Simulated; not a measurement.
A generator proposed this cell of AlIn₂Sb₃.

```cif
data_structure
_symmetry_space_group_name_H-M 'P 1'
_symmetry_Int_Tables_number 1
_cell_length_a 5.6925
_cell_length_b 8.8732
_cell_length_c 3.1067
_cell_angle_alpha 90.000
_cell_angle_beta 90.000
_cell_angle_gamma 90.000
_cell_volume 156.92
loop_
_atom_site_label
_atom_site_type_symbol
_atom_site_fract_x
_atom_site_fract_y
_atom_site_fract_z
_atom_site_occupancy
Al1 Al 0.00000 0.50000 0.00000 1
In1 In 0.00000 0.83333 0.00000 1
In2 In 0.00000 0.16667 0.00000 1
Sb1 Sb 0.50000 0.83333 0.25000 1
Sb2 Sb 0.50000 0.50000 0.25000 1
Sb3 Sb 0.50000 0.16667 0.25000 1
```

Method: DFT PBE, scalar-relativistic, plane waves, PAW. Settings: cutoff 420 eV, Γ-centred mesh 4×2×6 on the computed 6-atom cell, Gaussian smearing of 0.10 eV; no spin polarisation.

Formation energies are uncorrected and refer to the elements' standard structures at the same level.

Task: How far from equilibrium is it?

Result: The pressure is 4.1 GPa (the mean over three directions, positive in compression), the largest force is 0.43 eV/Å, and the energy is +0.15 eV/atom against the elements. The shortest distance is 2.95 Å.

Task: Is it a good guess?

Result: A good one: relaxing gains under 0.1 eV/atom (the start's value is from the coarse mesh, so the gain is rough) in 18 ionic steps and ends at +0.09 eV/atom on the finer mesh. The symmetry stays Pmm2 (No. 25). The volume per atom grows by 6.7 %, from 26.2 to 27.9 Å³. The shortest distance goes from 2.95 Å (Al–Sb and In–Sb) to 2.99 Å (Al–Sb). Conventional cell: a = 5.902 Å, b = 9.203 Å, c = 3.083 Å. Around Al lie 2 Sb at 2.99 Å, 4 In at 3.03–3.06 Å and 2 Al at 3.08 Å; around In lie 2 Al at 3.03–3.06 Å, 2 Sb at 3.04 Å and 2 In at 3.08 Å; Sb on a site of symmetry m is surrounded by 4 Sb at 3.03–3.13 Å and 2 In at 3.04 Å; 1 more site not described.

The last run used a 6×4×12 mesh (in the run's order of axes) for its 6-atom cell and Gaussian smearing of 0.10 eV. Spin–orbit coupling, which can matter for Sb, is left out. The relaxation can't lower the symmetry of the start, and the grade says only how near the guess is to its own end. Symmetry constrained the relaxation, so the result can be a saddle point. Another cell of AlIn2Sb3 relaxed alike, in P3m1, lies 220 meV/atom lower, so this cell isn't the stable form at this level.

Wall-clock times with 6 atoms in the input, where recorded: PBE single point, 18 s; PBE cell relaxation (3 runs), 3.9 to 8.9 min each. They ran on one thread of Intel Xeon Platinum 8259CL (Skylake/Cascade Lake). Launch command: `dft run input.yaml --threads 1 --pin off --max-ram 2560MiB --backend cpu --events-out ev --progress --plain --runs-dir out`. Each time covers all that its run computed. The hosts were shared with other jobs. The program was a development build.
